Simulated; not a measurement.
Theory: DFT PBE, scalar-relativistic, plane waves, PAW. All cells share a 420 eV cutoff and Γ-centred k meshes spaced about 0.3 Å⁻¹ or finer (0.25 for metals, 2π included). Collinear spin where magnetic atoms keep a moment.

Relaxed structures of Ta2NiP4, with energies over the first row. Coordination counts P atoms around Ni and Ta (those within 1.25 times the shortest such distance or 1.15 times the sum of covalent radii).

```csv
#,form,sites,V (Å³/atom),coordination,ΔE (meV/atom),moments
1,I4/mmm,Ta 4c; Ni 2b; P 8f,15.3,"Ta 8, Ni 8",0,no moments
2,I4/mmm,Ta 4d; Ni 2a; P 8h,16.1,"Ta 8, Ni 4",147,no moments
```

A further structure, relaxed alike (no moments):

```xyz
7
Lattice="3.3213 0.0000 0.0000 -1.6607 2.8763 0.0000 0.0000 0.0000 11.0362" Properties=species:S:1:pos:R:3 pbc="T T T"
Ta    0.0000    0.0000    2.6396
Ta    0.0000    0.0000    8.3965
Ni    0.0000    0.0000    5.5181
P     1.6607    0.9588    4.2647
P     0.0000    1.9176    6.7715
P     0.0000    1.9176   10.1002
P     1.6607    0.9588    0.9359
```

Problem. Place it among the others.

Solution. It is the lowest, 310 meV/atom below row 1, with space group P-3m1 (No. 164) and 15.1 Å³/atom. Counting P atoms around Ni and Ta, this cell has Ta 6, Ni 6 and row 1 has Ta 8, Ni 8. Around Ta lie 6 P at 2.51–2.57 Å and 1 Ni at 2.88 Å; Ni is surrounded by 6 P at 2.29 Å and 2 Ta at 2.88 Å; P on its first site is surrounded by 3 Ni at 2.29 Å and 3 Ta at 2.51 Å; P on its second site is surrounded by 3 Ta at 2.57 Å and 3 P at 2.68 Å.

These runs have no spin–orbit coupling, which can matter for Ta. Trial moments fell under 0.15 μB along the way in P-3m1 and I4/mmm; another start might hold them. With atoms moved at random, the further cell (by 26 meV/atom) fell into a lower structure. Row 1 and row 2 had no clear such test and can be saddle points. Some structure types and database cells were kept out of the candidates from the start, so a known form may be missing.

Wall time of the runs, where recorded: PBE cell relaxation (6 runs, 7 atoms), 90 s to 2.5 min each on one thread; PBE phonon run, 19 min on 3 threads. They ran on Arm Neoverse V1. Launch command of the longest: `dft run input.yaml --threads 3 --pin off --max-ram 7680MiB --backend cpu --events-out ev --progress --plain --runs-dir out`. Each time covers all that its run computed. The hosts were shared with other jobs. The program was a development build.
